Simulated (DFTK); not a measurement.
ZrN: single point with PBE

Crystal: ZrN.

```
Zr N
1.0
     3.13664    0.00000    0.00000
    -1.56832    2.71641    0.00000
     0.00000    0.00000    2.91869
Zr N
1 1
Cartesian
  1.5683 0.9055 0.0000
  0.0000 1.8109 1.4593
```

The cell was built by a generator and needn't be a form met in nature.

```json
{
 "Program": "DFTK 0.8.2",
 "Task": "single point",
 "Functional": "PBE",
 "Potentials or basis": "dojo.nc.sr.pbe.v0_4_1.standard.upf (PBE)",
 "Cutoff": "1143 eV",
 "k mesh": "10 × 10 × 9",
 "Occupations": "fermi-dirac, width 0.05 eV",
 "Spin": "no spin polarisation"
}
```

```json
{"Pressure": "0.2 GPa", "Band gap on the k mesh": "none (metal or under the smearing width)"}
```

Stress tensor (GPa, compression positive):
```
 0.42  0.00  0.00
 0.00  0.43  0.00
 0.00  0.00 -0.23
```

Levels at points of the mesh, in eV from the Fermi level:
```csv
k point,band 6,band 7,band 8,band 9,band 10,band 11,band 12,band 13
"(0.00, 0.00, 0.00)",-3.33,-3.33,-2.20,-1.31,2.83,4.39,4.39,4.97
"(-0.50, 0.00, 0.00)",-5.77,-3.08,-1.99,-1.73,4.14,4.25,5.33,5.90
"(-0.50, -0.50, 0.00)",-5.77,-3.08,-1.99,-1.73,4.14,4.25,5.33,5.90
```

Wall time 6.8 min on 1 thread of Intel(R) Xeon(R) Platinum 8488C (Sapphire Rapids), on a shared host, peak memory 2.9 GiB.
